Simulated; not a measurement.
# Calculated gradients and hyperfine constants around a point defect for CaO with Ni replacing Ca

Defect: Ni replacing Ca, neutral cell, 54 atoms; a supercell of CaO (rock salt type, Fm-3m) built from a computed structure from the Materials Project (it need not be an observed phase), with the ions relaxed around the defect (PBE).

Space group Fm-3m (No. 225); a = 14.4213 Å.

| site | Wyckoff | site symmetry | x | y | z |
| --- | --- | --- | --- | --- | --- |
| Ni | 4a | m-3m | 0.0000 | 0.0000 | 0.0000 |
| Ca2 | 48h | m.m2 | 0.1648 | 0.1648 | 0.0000 |
| Ca5 | 32f | .3m | 0.3333 | 0.1667 | 0.1667 |
| Ca15 | 24e | 4m.m | 0.5000 | 0.5000 | 0.3334 |
| O28 | 32f | .3m | 0.1665 | 0.1665 | 0.1665 |
| O30 | 24e | 4m.m | 0.5000 | 0.5000 | 0.1613 |
| O32 | 48i | m.m2 | 0.5000 | 0.3338 | 0.3338 |
| O41 | 4b | m-3m | 0.5000 | 0.5000 | 0.5000 |

One atom of each set is listed; the run and its k-mesh use a cell of 54 atoms with edges of 10.20, 10.20, 10.20 Å.

Method: Kohn–Sham DFT, PBE+U (U = 6.0 eV on Ni d), plane waves and PAW, scalar-relativistic, collinear spin, 420 eV cutoff, Γ-centred 2×2×2 k-points, Fermi–Dirac smearing 0.01 eV. Start moments as typed (μB): 2 on each Ni, none on the rest.

Conventions: |V_zz| ≥ |V_yy| ≥ |V_xx|, η = (V_xx − V_yy)/V_zz, C_Q = eQV_zz/h.

Moments used: Q(61Ni) = 162.0 mb; Q(17O) = -25.58 mb; Q(43Ca) = -40.80 mb.

A_iso = (2μ₀/3) g_e μB g_N μN ρ_s(0)/(2S h), the Fermi-contact part, from the all-electron spin density at the nucleus; none is given for heavy atoms that carry spin.

Question: What gradients do the nuclei at and around the defect feel?

Answer: The cell carries 2 unpaired electrons (S = 1).

| site | atoms alike | distance (Å) | to the next image (Å) | V_zz (10²¹ V/m²) | η | C_Q (MHz) | m (μB) | A_iso (MHz) |
| --- | --- | --- | --- | --- | --- | --- | --- | --- |
| Ni | 1 | 0.00 | 10.20 | 0.00 | – | 0 | 1.74 | 56.2 (61Ni) |
| O30 | 6 | 2.33 | 8.71 | 4.43 | 0.00 | -2.74 | 0.03 | -8.7 (17O) |
| Ca2 | 12 | 3.36 | 6.84 | 0.56 | 0.54 | -0.549 | 0.00 | 0.1 (43Ca) |
| O28 | 8 | 4.16 | 7.21 | -0.057 | 0.00 | 0.035 | 0.00 | 0.0 (17O) |
| Ca15 | 6 | 4.81 | 7.60 | 1.34 | 0.00 | -1.32 | 0.00 | -0.8 (43Ca) |
| O32 | 12 | 5.38 | 5.38 | 0.30 | 0.43 | -0.187 | 0.00 | 0.0 (17O) |
| Ca5 | 8 | 5.89 | 5.89 | <0.005 | – | ≈0 | 0.00 | 0.0 (43Ca) |
| O41 | 1 | 7.21 | 7.21 | 0.00 | – | 0 | 0.00 | -0.4 (17O) |

In the pure host every site is cubic and has no gradient, so all of these come from the defect and its images.

The impurity has 6 O at 2.33 Å.

The defect repeats with the cell of 54 atoms, so it feels its images. O32, Ca5 and O41 lie about as near to a second image as to the first, so V_zz and η there (zeros too) aren't those beside a lone defect. The relaxation keeps the site symmetry m-3m of the start, so the impurity can't leave its site; a start off the site could end lower. The program's search for a state of lower symmetry left a warning, so such a state may lie lower. Semilocal functionals spread defect spins too far and underestimate core polarisation. Measured constants also hold orbital terms, which on transition-metal ions can be as large as the contact part and opposite in sign.

The run behind this (54 atoms in its input) took 5.2 min of wall time on 4 threads of AMD EPYC 7R43 (Zen 3). Command: `dft run input.yaml --threads 4 --pin off --max-ram 8192MiB --backend cpu --events-out ev --progress --plain --runs-dir out`. The machine was shared with other jobs. The program was a development build.
